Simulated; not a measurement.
The calculation used an electronic-structure code, DFT PBE, scalar-relativistic, plane waves, PAW. Each cell gets a short relaxation within its symmetry: 420 eV, a coarse mesh through Γ, smearing of 0.15 eV, at most 16 steps to 0.08 eV/Å and 0.8 GPa. No spin polarisation. Energies are free energies per atom, good to about 0.1 eV/atom between metallic cells, end volumes are rough, and groups of ends are read at 0.1 Å.

The elements of GaSn₃Te₃N can be put on the sites of a database cell of LiNi3O3F (P4/mmm (No. 123)) in more than one way. Two unrelaxed cells with guessed sizes:

First order: N on the Li sites, Te on the Ni sites, Sn on the O sites and Ga on the F sites.

Space group P4/mmm (No. 123). a = 4.127 Å, b = 4.127 Å, c = 11.875 Å, α = 90.00°, β = 90.00°, γ = 90.00°
```tsv
atom	site	symmetry	x	y	z
Ga	1d	4/mmm	0.5000	0.5000	0.5000
Sn	2g	4mm	0.0000	0.0000	0.7500
Sn	1c	4/mmm	0.5000	0.5000	0.0000
Te	2h	4mm	0.5000	0.5000	0.7544
Te	1a	4/mmm	0.0000	0.0000	0.0000
N	1b	4/mmm	0.0000	0.0000	0.5000
```

Second order: Ga on the Li sites, Te on the Ni sites, Sn on the O sites and N on the F sites.

Space group P4/mmm (No. 123). a = 4.127 Å, b = 4.127 Å, c = 11.875 Å, α = 90.00°, β = 90.00°, γ = 90.00°
```
atom  site  symmetry       x       y       z
  Ga    1b     4/mmm  0.0000  0.0000  0.5000
  Sn    2g       4mm  0.0000  0.0000  0.7500
  Sn    1c     4/mmm  0.5000  0.5000  0.0000
  Te    2h       4mm  0.5000  0.5000  0.7544
  Te    1a     4/mmm  0.0000  0.0000  0.0000
   N    1d     4/mmm  0.5000  0.5000  0.5000
```

Problem. Which order of the elements ends lower, and by how much?

Solution. The first ends lower, by about 0.27 eV/atom. Both keep their space group. The first ends at 29.2 Å³/atom with a = 4.232 Å, c = 13.063 Å. Ga is surrounded by 4 N at 2.99 Å and 2 Te at 3.05 Å; around Sn on a site of symmetry 4mm lie 1 N at 2.09 Å and 4 Te at 3.14 Å; Te on a site of symmetry 4mm has 1 Ga at 3.05 Å, 4 Sn at 3.14 Å and 1 Sn at 3.48 Å; around N lie 2 Sn at 2.09 Å and 4 Ga at 2.99 Å; 2 more sites not described. The second ends at 27.5 Å³/atom with a = 4.300 Å, c = 11.882 Å. Ga has 2 Sn at 2.84 Å and 4 N at 3.04 Å; Sn on a site of symmetry 4mm has 1 Ga at 2.84 Å and 5 Te at 3.07–3.11 Å; Te on a site of symmetry 4mm has 1 N at 2.43 Å, 4 Sn at 3.07 Å and 1 Sn at 3.51 Å; around N lie 2 Te at 2.43 Å and 4 Ga at 3.04 Å; 2 more sites not described. The lowest end of the whole screen lies 0.16 eV/atom under the better of the two.

These runs have no spin–orbit coupling, which can matter for Te. Both are trial structures, held by their symmetry.

Time and hardware: of two of the runs behind this (PBE cell relaxation; inputs of 8 atoms), the shorter took 30 s of wall time and the longer 39 s, on one thread of Intel Xeon Platinum 8175M (Skylake/Cascade Lake). Launch command: `dft run input.yaml --threads 1 --pin off --max-ram 2560MiB --backend cpu --events-out ev --progress --plain --runs-dir out`. The hosts were shared with other jobs. The program was a development build.
